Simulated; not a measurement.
Theory: DFT PBE, scalar-relativistic, plane waves, PAW. Settings: cutoff 420 eV, Γ-centred meshes spaced at most about 0.3 Å⁻¹, and about 0.25 Å⁻¹ or finer for metals (2π included), Gaussian smearing. No spin polarisation.

All energies are static (0 K, no zero-point motion).

Compare these two cells of ScB2Sb3, each relaxed at this level.

1.

```xyz
6
Lattice="3.3726 -4.9838 0.0000 3.3726 4.9838 0.0000 0.0000 0.0000 3.4703" Properties=species:S:1:pos:R:3 pbc="T T T"
Sc    3.3726    0.0000    0.0000
B     3.3726    2.4576    0.0000
B     3.3726   -2.4576    0.0000
Sb    0.0000    0.0000    0.0000
Sb    1.6863   -2.4919    1.7351
Sb    1.6863    2.4919    1.7351
```

2.

```xyz
6
Lattice="3.3995 0.0000 0.0000 0.0000 3.3995 0.0000 0.0000 0.0000 10.9058" Properties=species:S:1:pos:R:3 pbc="T T T"
Sc    1.6997    1.6997    0.0000
B     1.6997    1.6997    2.2931
B     1.6997    1.6997    8.6127
Sb    0.0000    0.0000    8.5901
Sb    0.0000    0.0000    2.3158
Sb    0.0000    0.0000    5.4529
```

Problem. Which is lower in energy, and by how much?

Solution. Cell 1 is lower, by 118 meV/atom. Cell 1 has space group Cmmm (No. 65), 19.4 Å³/atom and no gap on its mesh; cell 2 has space group P4/mmm (No. 123), 21.0 Å³/atom and no gap. The shortest distance is 2.42 Å (B–Sb) in cell 1 and 2.29 Å (Sc–B) in cell 2. The denser one is the lower, and pressure would at first widen the difference. Even the lower one lies +0.55 eV/atom against the reference forms of the elements (uncorrected), so neither is stable at this level. In cell 1, around Sc lie 2 B at 2.46 Å, 10 Sb at 3.37–3.47 Å and 2 Sc at 3.47 Å; B has 5 Sb at 2.42–2.53 Å and 1 Sc at 2.46 Å; around Sb on a site of symmetry mmm lie 2 B at 2.53 Å and 2 Sc at 3.37 Å; 1 more site not described. In cell 2, Sc is surrounded by 2 B at 2.29 Å and 8 Sb at 3.34 Å; B is surrounded by 1 Sc at 2.29 Å and 4 Sb at 2.40 Å; Sb on a site of symmetry 4mm is surrounded by 4 B at 2.40 Å, 1 Sb at 3.14 Å and 4 Sc at 3.34 Å; 1 more site not described. Both come from invented guesses. Shaken at random and relaxed again, cell 1 falls into a cell with space group Pm (No. 6), 158 meV/atom lower and the lowest form computed, so it is a saddle point or a shallow minimum.

These runs have no spin–orbit coupling, which can matter for Sb. Cells without such a test can be saddle points. Some types were kept out of the candidates beforehand, so the set may lack a known form.
